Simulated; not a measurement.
## In started on a Li site in rocksalt LiCl, 64 atoms, charge 0

All numbers come from an electronic-structure code (PAW, plane waves, no spin–orbit coupling) at the single k point (¼, ¼, ¼) without its symmetry partners. The atoms were relaxed with PBEsol in a fixed cell; other functionals are single points on those atoms unless said otherwise. The valence top and gap of the host come from its small cell on a dense mesh, with the band extrema sought between the mesh points, lined up by the mean potential, PBEsol gap 6.34 eV, HSE06 gap 7.95 eV, r²SCAN gap 7.46 eV.

Cell: a = 10.133 Å, b = 10.133 Å, c = 10.133 Å, α = 90.00°, β = 90.00°, γ = 90.00°.

Nearest atoms after relaxation, from the placed atom (for vacancies from the middle of the vacant sites): Cl at 2.81 Å, Cl at 2.81 Å, Cl at 2.81 Å, Cl at 2.81 Å, Cl at 2.81 Å, Cl at 2.81 Å.

Chemical potentials μ are those of reference phases of the elements at zero temperature by the same functional (the usual solids, diamond for C, grey Sn, and the molecules H2, N2, O2, F2, Cl2, Br2 and S8).

| functional | E(defect) − E(host) − Σ nμ + q·E_VBM (eV) | monopole (eV) | alignment (eV) | formation energy at E_F = VBM (eV) | moment (μB) | wall time, shared host |
| --- | --- | --- | --- | --- | --- | --- |
| PBEsol | 3.69 | 0.00 | 0.00 | 3.69 | 0 (no spin) | 14 s (relaxation) |

Question: Estimate the formation energy and moment that HSE06 gives on these atoms.

Answer: 4.12 eV at E_F = VBM, moment 0 (no spin). r²SCAN gives 4.18 eV.

HSE06 one-electron levels near the gap (the ten most localised at most), from the host's valence top:

```csv
level (eV),spin,filling,atoms sharing it,element of the atom with most weight
-0.18,both,2.00,22.4,spread
-0.18,both,2.00,28.8,spread
-0.11,both,2.00,29.9,spread
-0.11,both,2.00,30.0,spread
0.04,both,2.00,30.8,spread
0.05,both,2.00,30.2,spread
3.30,both,2.00,3.8,In
7.88,both,0.00,10.0,In
8.03,both,0.00,7.6,In
8.03,both,0.00,7.6,In
```

r²SCAN one-electron levels near the gap (the ten most localised at most), from the host's valence top:

| level (eV) | spin | filling | atoms sharing it | element of the atom with most weight |
| --- | --- | --- | --- | --- |
| -0.16 | both | 2.00 | 22.4 | spread |
| -0.16 | both | 2.00 | 28.8 | spread |
| -0.09 | both | 2.00 | 29.5 | spread |
| -0.09 | both | 2.00 | 29.6 | spread |
| 0.05 | both | 2.00 | 30.9 | spread |
| 0.06 | both | 2.00 | 30.1 | spread |
| 3.13 | both | 2.00 | 3.8 | In |
| 7.23 | both | 0.00 | 8.8 | In |
| 7.36 | both | 0.00 | 7.0 | In |
| 7.36 | both | 0.00 | 7.0 | In |

All elements are taken at their own reference at once; growth conditions shift these energies, within the limits that competing phases set.

One k point and a cell of this size can leave errors of several tenths of an eV in such numbers.
